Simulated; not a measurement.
BaZrO₃: rattling a relaxed structure

The cell was reached from a generator's guess, though it ends in a space group that the part of the Crystallography Open Database at hand lists for this formula.

Level of theory: DFT PBE, scalar-relativistic, plane waves, PAW. Cutoff 420 eV; k points 6×6×6 on the computed 5-atom cell (Γ-centred); Gaussian smearing, width 0.02 eV; no spin polarisation.

The cell below (5 atoms, space group Pm-3m (No. 221)) is relaxed within its symmetry.

```
Ba Zr O
1.0
     4.22735    0.00000    0.00000
     0.00000    4.22735    0.00000
     0.00000    0.00000    4.22735
Ba Zr O
1 1 3
Direct
  0.50000 0.50000 0.50000
  0.00000 0.00000 0.00000
  0.50000 0.00000 0.00000
  0.00000 0.50000 0.00000
  0.00000 0.00000 0.50000
```

For the test a repeat of it with 10 atoms (edges 4.23, 4.23, 8.45 Å) was strained at random (σ = 1.5 % a component), the atoms were moved at random (σ = 0.10 Å), and all was relaxed again on a coarse 4×4×2 mesh (in the run’s order of axes) with 0.10 eV smearing, with no symmetry imposed.

Problem. What happens?

Solution. It returns, within 1 meV/atom of the unmoved cell on that mesh and with the same symmetry when read at 0.1 Å. So it is stable against the distortions that fit this cell and that this random move excites. Modes that don't fit the cell aren't tested.

Wall time of the runs, where recorded: PBE single point (10 atoms), 6.7 s; PBE cell relaxation (2 runs, 5 to 10 atoms), 14 s to 1.8 min each. They ran on one thread of Intel Xeon at 2.7 GHz. Launch command: `dft run input.yaml --threads 1 --pin off --max-ram 2560MiB --backend cpu --events-out ev --progress --plain --runs-dir out`. This isn't a like-for-like benchmark. The hosts were shared with other jobs. The program was a development build.
